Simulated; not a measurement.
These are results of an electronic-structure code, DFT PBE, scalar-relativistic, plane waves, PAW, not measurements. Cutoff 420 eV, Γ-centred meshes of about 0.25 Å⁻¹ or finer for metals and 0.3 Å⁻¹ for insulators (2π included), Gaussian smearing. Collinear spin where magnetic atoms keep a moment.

All energies are static (0 K, no zero-point motion).

Two relaxed structures of YbAg₂F₂:

1. (ferromagnetic moments up to 0.2 μB)

```yaml
crystal:
  lattice:
    - [1.79527, 1.03650, 9.76497]
    - [-1.79527, 1.03650, 9.76497]
    - [0.00000, -2.07300, 9.76497]
  atoms:
    - { symbol: Yb, position: [0.00000, 0.00000, 0.00000] }
    - { symbol: Ag, position: [0.19826, 0.19826, 0.19826] }
    - { symbol: Ag, position: [0.80174, 0.80174, 0.80174] }
    - { symbol: F, position: [0.36624, 0.36624, 0.36624] }
    - { symbol: F, position: [0.63376, 0.63376, 0.63376] }
```

2. (ferromagnetic moments up to 0.2 μB)

```yaml
crystal:
  lattice:
    - [3.98245, 0.00000, 0.00000]
    - [0.00000, 3.98245, 0.00000]
    - [0.00000, 0.00000, 7.23640]
  atoms:
    - { symbol: Yb, position: [0.00000, 0.00000, 0.50000] }
    - { symbol: Ag, position: [0.00000, 0.50000, 0.99647] }
    - { symbol: Ag, position: [0.50000, 0.00000, 0.00353] }
    - { symbol: F, position: [0.00000, 0.50000, 0.38654] }
    - { symbol: F, position: [0.50000, 0.00000, 0.61347] }
```

**Question.** Which form is favoured at zero pressure, and by what margin per atom?

**Answer.** They are level within the accuracy (1 meV/atom apart, with cell 2 the lower in these runs). Cell 1 has space group R-3m (No. 166), 21.8 Å³/atom and no gap on its mesh; cell 2 has space group P-4m2 (No. 115), 23.0 Å³/atom and no gap. Counting F atoms around Ag and Yb (those within 1.25 times the shortest such distance or 1.15 times the sum of covalent radii, 1.27 where that leaves under three; the shortest distance is added where it exceeds 1.18 times the sum of covalent radii), cell 1 has Yb 6, Ag 3 from 3.6 Å and cell 2 has Yb 4, Ag 1 from 2.8 Å. Both come from trial cells of a structure search, whose lowest cell (P4mm, 20.1 Å³/atom) lies 40 meV/atom below the lower of the two.

The k mesh leaves some 4 meV/atom of noise in the energy of each metallic cell. No dispersion correction is applied, so the spacing and binding between layers, chains or molecules are poorly described (R-3m), and this can change margins and order among such cells. The 4f shell of Yb is treated without a Hubbard U. The magnetic state reached may not be the lowest. Cells relaxed within their symmetry can be saddle points. Some structure types and database cells were kept out of the candidates from the start, so a known form may be missing.

Timing: 3 of the runs behind this (PBE cell relaxation; inputs of 5 atoms) needed 4.5 to 16 min of wall time each, on one thread of Intel Xeon 6975P-C (Granite Rapids). Launch command: `dft run input.yaml --threads 1 --pin off --max-ram 2560MiB --backend cpu --events-out ev --progress --plain --runs-dir out`. The hosts were shared, so the times are rough. The program was a development build.
